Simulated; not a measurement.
The elements of this relaxed trial crystal are hidden behind letters.

```
lattice vectors (Å)
   3.4269    0.0000    0.0000
   0.0000    3.4269    0.0000
   0.0000    0.0000    5.4511
fractional positions
X 0.5000 0.0000 0.8045
X 0.5000 0.5000 0.5000
X 0.0000 0.5000 0.1955
Z 0.0000 0.0000 0.0000
```

These are results of an electronic-structure code, DFT PBE, scalar-relativistic, plane waves, PAW, not measurements. Cutoff 420 eV, Γ-centred 10×10×8 mesh (4-atom cell), Gaussian smearing of 0.10 eV, no spin polarisation.

| Property | Result |
| --- | --- |
| Space group | P-4m2 (No. 115) |
| Conventional cell | a = 3.427 Å, c = 5.451 Å |
| Volume per atom | 16.00 Å³ |
| Density | 2.47 g/cm³ |
| Formation energy | +0.18 eV/atom |
| Gap on the 10×10×8 mesh of the 4-atom cell | 0 eV (a metal) |

Energies are uncorrected and count from the elements' standard states at the same level.

**Question.** X is a p-block element of period 3 and Z is a p-block element of period 2. Which elements are they?

**Answer.** X = Si, Z = B, so the formula is Si3B. Density times volume gives a mean mass of 2.47 × 16.00/1.6605 = 23.8 u per atom, and this set has 23.8 u. Si on a site of symmetry 2mm is surrounded by 2 B at 2.02 Å and 2 Si at 2.39 Å; around Si on a site of symmetry -4m2 lie 4 Si at 2.39 Å; B is surrounded by 4 Si at 2.02 Å. Other sets within the hints have nearly the same mass, so mass alone doesn't settle it; this one was computed.

The cell is a metal run without spin; a magnetic state may lie lower. A structure relaxed within its symmetry needn't be a true minimum. Another cell of the same search, in Pmmn, lies 23 meV/atom lower, so this cell isn't the stable form at this level.

Cost: 3 of the runs behind this (PBE cell relaxation; inputs of 4 to 8 atoms) took 18 to 93 s of wall time each, on one thread of Arm Neoverse V2. Launch command: `dft run input.yaml --threads 1 --pin off --max-ram 2560MiB --backend cpu --events-out ev --progress --plain --runs-dir out`. The hosts were shared, so the times are rough. The program was a development build.
